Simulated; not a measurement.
input.yaml

```yaml
crystal:
  lattice:
    - [5.4484204785, 0.0, 0.0]
    - [-2.7242102392, 4.7184705449, 0.0]
    - [0.0, 0.0, 3.324323604]
  atoms:
    - { symbol: Sn, position: [0.0, 0.0, 0.0] }
    - { symbol: Sn, position: [0.3333333333, 0.6666666667, 0.5] }
    - { symbol: Sn, position: [0.6666666667, 0.3333333333, 0.5] }
hamiltonian:
  xc: revpbe
  pseudopotentials:
    kind: paw
    paw:
      Sn: "pseudopotentials/Sn.paw"
basis:
  ecutwfc: 420
  fft_grid_basis: typed
kpoints:
  mp_grid: { grid: [9, 9, 13], shift: [0, 0, 0] }
magnetization:
  spin_polarized: false
scf:
  occupations: { method: fermi_dirac, width: 0.1 }
output:
  write_density: true
  write_potential: true
  elf: true
  volumetric_format: npy
```

and its output:

```
Engine: dft, x86_64-unknown-linux-gnu
Pseudopotentials: kind: paw
Pseudopotential: Sn, paw, valence charge 14, recommended cutoff 420 eV (normal) 
Functional definition: revPBE
  parameter kappa = 1.245
  parameter beta = 0.06672455060314922
  exchange = pbe_x(kappa = kappa, mu = beta*pi^2/3)
  correlation = pbe_c(beta = beta)
Crystal: 3 atoms, lattice volume = 85.462 Å³
Basis set: ecut = 420 eV, 1661 PW (Γ)
Bands: 26, of which v1, the nominal top of the filled ones, is band 21 counted from 1 (20 counted from 0)
Symmetry: 24 space group operations
Space group: P6/mmm (ITA 191), of the structure as read, at distance tolerance 4.4e-5 Å
k-points: 84 of 1053
Non-local potential: Sn, projectors of the file, l = 0: 2, l = 1: 2, l = 2: 2, l = 3: 2
PAW form: soft (Blöchl's): semilocal exchange-correlation on the pseudo side does not see the compensation charge
PAW frozen core: Sn, regenerated for the run's functional, and the local potential with it (the file was generated under x = pbe(κ = 0.804, μ = 0.2195149727645171), c = pbe(β = 0.06672455060314922))
PAW one-centre angular grid: Sn, 590 points (default); XC on 64 Gauss nodes
Initial density: superposition of atomic densities (neutral atoms: chi_scale 0, normalization atom), corrected by the library's trained network
Initial wavefunctions: pseudopotential atomic-orbital guess
Functional: x = revpbe(κ = 1.245, μ = 0.2195149727645171), c = pbe(β = 0.06672455060314922)
SCF iter   1: F=—  HF=-18090.721267 eV  |F-HF|=—  |Δ(HF+E_count)|=         —  Δρ=2.20e-3  dr2=2.27e-3  ethr=1.77e-3  ⟨swp⟩=6.3  Hψ=9770  notcnv=0
SCF iter   2: F=—  HF=-18090.718937 eV  |F-HF|=—  |Δ(HF+E_count)|=   2.33e-3  Δρ=8.83e-4  dr2=5.34e-4  ethr=5.40e-6  ⟨swp⟩=2.1  Hψ=4620  notcnv=0
SCF iter   3: F=—  HF=-18090.719058 eV  |F-HF|=—  |Δ(HF+E_count)|=   1.21e-4  Δρ=4.25e-4  dr2=1.46e-4  ethr=1.27e-6  ⟨swp⟩=1.1  Hψ=2183  notcnv=0
SCF iter   4: F=—  HF=-18090.719081 eV  |F-HF|=—  |Δ(HF+E_count)|=   2.26e-5  Δρ=6.44e-5  dr2=3.97e-6  ethr=3.48e-7  ⟨swp⟩=2.0  Hψ=2693  notcnv=0
SCF iter   5: F=—  HF=-18090.719078 eV  |F-HF|=—  |Δ(HF+E_count)|=   2.66e-6  Δρ=1.66e-5  dr2=2.61e-7  ethr=9.46e-9  ⟨swp⟩=2.9  Hψ=3997  notcnv=0
SCF iter   6: F=-18090.719078 eV  HF=-18090.719078 eV  |F-HF|=7.17e-10  |Δ(HF+E_count)|=   4.93e-8  Δρ=4.46e-6  dr2=1.76e-8  ethr=2.38e-10  ⟨swp⟩=4.5  Hψ=7995  notcnv=0
SCF 1 converged in 6 iterations: F = -18090.719078 eV  dr2 = 1.76e-8
SCF converged after 6 iterations
Free energy (F): -18090.719078 eV
Harris-Foulkes:  -18090.719078 eV  (|F-HF|=7.17e-10)
Internal energy: -18090.674620 eV  (E = F + TS)
E sigma→0 (E₀):  -18090.696849 eV
Entropy (-TS):   -0.044458 eV (-14.819 meV/atom)
Fermi energy:    10.289017 eV
--- Per-component energies (eV) ---
  E_band       = -267.878916
  E_kinetic    = 555.507414
  E_local      = -2578.646436  (includes V_loc(G=0)·N_el)
  E_nonlocal   = -99.576472
  E_hartree    = 1599.932524
  E_xc         = -1148.879019
  E_vxc        = -285.974583  (∫ρ·V_xc dr)
  E_paw        = -12422.044023  (= ΣΔE_a)
  E_vpaw       = -1059.058993  (= ΣTr[D̂ρ^β])
  E_aug_tail   = -0.000001  (compensation charges beyond the density's cutoff)
  E_ewald      = -3997.025660
  E_core_change = 0.057053  (= ΣΔE_core)
  E_smearing   = -0.044458  (= −TS)
  E_closure    = -0.000000  (closes the sum)
  Σ components = -18090.719078   (vs F -18090.719078, Δ=0.00e0)
--- Band table (eV; the first three rows and the last of 84) ---
  k-point 0: bands = ["-11.4576", "-11.3908", "-11.3908", "-11.3500", "-11.3500", "-11.3203", "-11.2362", "-11.2362", "-11.2184", "-11.1820", "-11.1820", "-11.1566", "-11.1566", "-11.1218", "-11.1218", "-0.5081", "4.6922", "5.0431", "7.8384", "7.8384", "7.9775", "7.9775", "13.1381", "16.5742", "17.8587", "17.9156"]
  k-point 1: bands = ["-11.4482", "-11.3915", "-11.3915", "-11.3541", "-11.3541", "-11.3118", "-11.2360", "-11.2360", "-11.2089", "-11.1843", "-11.1843", "-11.1554", "-11.1554", "-11.1244", "-11.1244", "-0.4260", "4.7475", "5.1198", "7.9125", "7.9125", "8.0648", "8.0648", "12.2003", "17.0810", "17.1980", "17.6681"]
  k-point 2: bands = ["-11.4222", "-11.3934", "-11.3934", "-11.3651", "-11.3651", "-11.2881", "-11.2356", "-11.2356", "-11.1903", "-11.1903", "-11.1826", "-11.1529", "-11.1529", "-11.1313", "-11.1313", "-0.1800", "4.8991", "5.3500", "8.1303", "8.1303", "8.3251", "8.3251", "10.6178", "15.5223", "15.6440", "17.0375"]
  k-point 83: bands = ["-11.4042", "-11.4042", "-11.3866", "-11.3866", "-11.3134", "-11.2990", "-11.2323", "-11.2242", "-11.2242", "-11.2049", "-11.2049", "-11.1655", "-11.0792", "-11.0741", "-11.0741", "4.1629", "4.1629", "4.4544", "6.4202", "7.2062", "7.2062", "11.5762", "12.3006", "12.3006", "13.2641", "13.2641"]
```

Run time: the run behind this (3 atoms in its input) took 4.3 s on 2 threads of Intel Xeon Platinum 8259CL (Skylake/Cascade Lake). The host was shared, and the program was a development build.
